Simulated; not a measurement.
# Ba (fcc type): a single-point run

Wanted: a converged single-point run for Ba (fcc type), and a check of what comes out.

Computed with an electronic-structure code (DFT, PBE, PAW with the program's default frozen-core files, scalar-relativistic (as first typed), unless a step's input says otherwise).

2 further runs of the same task are left out: 2 that didn't finish.

**1. The starting structure**

It takes space group Fm-3m (No. 225, cubic). The conventional cell has a = 6.184 Å, b = 6.184 Å, c = 6.184 Å, α = 90.00°, β = 90.00°, γ = 90.00°. Ba (site symmetry m-3m) is surrounded by 12 Ba at 4.37 Å.

As a file:

```
Ba
1.0
     0.00000    3.09208    3.09208
     3.09208    0.00000    3.09208
     3.09208    3.09208    0.00000
Ba
1
Direct
  0.00000 0.00000 0.00000
```

**2. Running it**

Contents of input.yaml:

```yaml
crystal:
  lattice:
    - [0.0, 3.0920849291, 3.0920849291]
    - [3.0920849291, 0.0, 3.0920849291]
    - [3.0920849291, 3.0920849291, 0.0]
  atoms:
    - { symbol: Ba, position: [0.0, 0.0, 0.0] }
kpoints:
  mp_grid: { grid: [10, 10, 10] }
scf:
  occupations: { method: fermi_dirac, width: 0.1 }
  max_iter: 50
hamiltonian:
  xc: pbe
  pseudopotentials: { kind: paw }
output:
  forces: true
  stress: true
  eigenvalues: true
  populations: true
basis:
  ecutrho_ratio: 1
```

On the command line:

```
$ dft run input.yaml --threads 1 --pin off --max-ram 2048MiB --backend cpu --events-out ev --progress --plain --runs-dir out
```

Q: Will this input give a usable result? If not, why, and what should change?

The program finished normally, with warnings (cutoff below recommended). Its log warns: «basis.ecutrho_ratio = 1 (ecutrho = 420 eV) is below the records' recommended 1680 eV»

In the input, basis.ecutrho_ratio is 1. The density grid can't hold the products of the orbitals.

The test: delete basis.ecutrho_ratio (the default then holds).

Timing: of two timed runs behind this, the shorter took 3.7 s of wall time and the longer 5.3 s, on one thread of Intel Xeon Platinum 8375C (Ice Lake). The hosts were shared, so the times are rough. The program was a development build.
